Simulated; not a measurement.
## Rocksalt alloy of NaCl and KCl (2 of 32 Na sites exchanged), 64 atoms

PAW, plane waves. PBEsol relaxation of volume and atoms (shape held) at the single k point (¼, ¼, ¼) without its symmetry partners; single points on the relaxed atoms at the Γ point alone, onto which points of the small cell's zone fold. Arrangement: quasirandom. No spin–orbit coupling unless named.

Relaxed structure:

```
Cl Na K
1.0
    11.30544    0.00000    0.00000
     0.00000   11.30544    0.00000
     0.00000    0.00000   11.30544
Cl Na K
32 30 2
Direct
  0.24960 0.99879 0.00060
  0.24959 0.99892 0.49894
  0.24943 0.50002 0.99971
  0.24934 0.50009 0.50005
  0.75047 0.99892 0.01117
  0.75056 0.99898 0.48883
  0.75022 0.49995 0.00104
  0.75022 0.49995 0.49927
  0.99943 0.24926 0.00079
  0.99952 0.24941 0.49904
  0.99940 0.75039 0.01111
  0.99917 0.75041 0.48880
  0.50044 0.24881 0.99991
  0.50030 0.24905 0.50012
  0.50030 0.74988 0.00090
  0.50041 0.74989 0.49915
  0.00142 0.00100 0.24989
  0.01224 0.01201 0.74995
  0.00018 0.49857 0.25002
  0.00100 0.48922 0.74997
  0.49860 0.99968 0.25003
  0.48942 0.00083 0.74998
  0.49973 0.49935 0.25014
  0.49822 0.49806 0.75020
  0.25020 0.24987 0.24983
  0.25145 0.25104 0.74991
  0.25129 0.74917 0.24993
  0.26064 0.74830 0.74977
  0.74970 0.25087 0.25005
  0.74864 0.26040 0.74994
  0.74861 0.74846 0.25012
  0.73774 0.73747 0.75000
  0.00238 0.00194 0.00467
  0.00234 0.00213 0.49512
  0.99968 0.49750 0.00223
  0.99971 0.49747 0.49773
  0.49757 0.99943 0.00219
  0.49770 0.99937 0.49801
  0.49987 0.49944 0.00000
  0.49979 0.49960 0.50059
  0.24991 0.24930 0.99969
  0.24987 0.24950 0.50011
  0.25228 0.74945 0.00210
  0.25228 0.74940 0.49767
  0.74994 0.25173 0.00219
  0.75000 0.25176 0.49783
  0.74761 0.74730 0.00466
  0.74743 0.74721 0.49546
  0.25019 0.99947 0.24980
  0.25192 0.00173 0.74962
  0.24996 0.49969 0.24966
  0.25158 0.49758 0.74995
  0.75012 0.99971 0.25000
  0.74989 0.49946 0.25011
  0.74735 0.49787 0.75029
  0.99987 0.24985 0.24993
  0.00246 0.25172 0.74994
  0.99978 0.74958 0.24997
  0.49991 0.24948 0.25011
  0.49789 0.25156 0.74994
  0.49988 0.74957 0.25012
  0.49804 0.74735 0.75018
  0.74942 0.00038 0.74997
  0.00063 0.74914 0.75007
```

What are the mean bond lengths by pair (pairs within 1.2 times the sum of covalent radii, less contacts 15 % beyond the pair's median; cation–cation pairs of compounds aside; long ionic contacts are cut short by that bound)?

Cl–K 2.956 ± 0.015 Å (standard deviation, 12 bonds); Cl–Na 2.818 ± 0.038 Å (standard deviation, 180 bonds).

What gap lies between the top filled and the lowest empty level in the single points?

HSE06 6.52 eV (2.5 min on 16 threads of Platinum 8259CL).
